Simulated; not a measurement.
Mn, diamond: geometry optimisation

The calculation used DFT, r2SCAN, plane waves (500 eV) with PAW, scalar-relativistic. The PAW files were generated under PBE, with cores re-solved for the functional.

k-point mesh 11×11×11, Fermi-Dirac smearing 0.1 eV, no spin polarisation. Cell and atoms relax.

Starting structure:

```
Mn
1.0
     0.00000    2.51257    2.51257
     2.51257    0.00000    2.51257
     2.51257    2.51257    0.00000
Mn
2
Direct
  0.12500 0.12500 0.12500
  0.87500 0.87500 0.87500
```

Task: What cell does the relaxation end in?

Result: Fd-3m with a = 4.895 Å; 14.66 Å³ per atom against 15.86 at the start (-7.6 %).

Task: How much energy does the relaxation gain?

Result: 42.9 meV per atom.

Path of the relaxation (the plane waves are chosen anew near the end, which can shift the energy a little):

```json
{"step": "0", "E − E(final) (meV/atom)": "42.91", "V (Å³/atom)": "15.862", "P (GPa)": "-10.71", "max force (eV/Å)": "0.000"}
{"step": "1", "E − E(final) (meV/atom)": "5.28", "V (Å³/atom)": "15.076", "P (GPa)": "-4.19", "max force (eV/Å)": "0.000"}
{"step": "2", "E − E(final) (meV/atom)": "-0.33", "V (Å³/atom)": "14.610", "P (GPa)": "0.60", "max force (eV/Å)": "0.000"}
{"step": "3", "E − E(final) (meV/atom)": "-0.41", "V (Å³/atom)": "14.666", "P (GPa)": "-0.03", "max force (eV/Å)": "0.000"}
{"step": "4", "E − E(final) (meV/atom)": "0.00", "V (Å³/atom)": "14.666", "P (GPa)": "-0.05", "max force (eV/Å)": "0.000"}
{"step": "5", "E − E(final) (meV/atom)": "0.00", "V (Å³/atom)": "14.662", "P (GPa)": "0.00", "max force (eV/Å)": "0.000"}
{"step": "6", "E − E(final) (meV/atom)": "0.00", "V (Å³/atom)": "14.662", "P (GPa)": "0.00", "max force (eV/Å)": "0.000"}
```

Spin polarisation is off here; a magnetic state may lie lower.

Timing: the r2SCAN relaxation behind this (2 atoms in its input) needed 50 s of wall time on one thread of Intel Xeon Platinum 8259CL (Skylake/Cascade Lake). Launch command: `dft run input.yaml --threads 1 --pin off --max-ram 3584MiB --backend cpu --events-out ev --progress --plain --runs-dir out`. The host was shared, and the program was a development build.
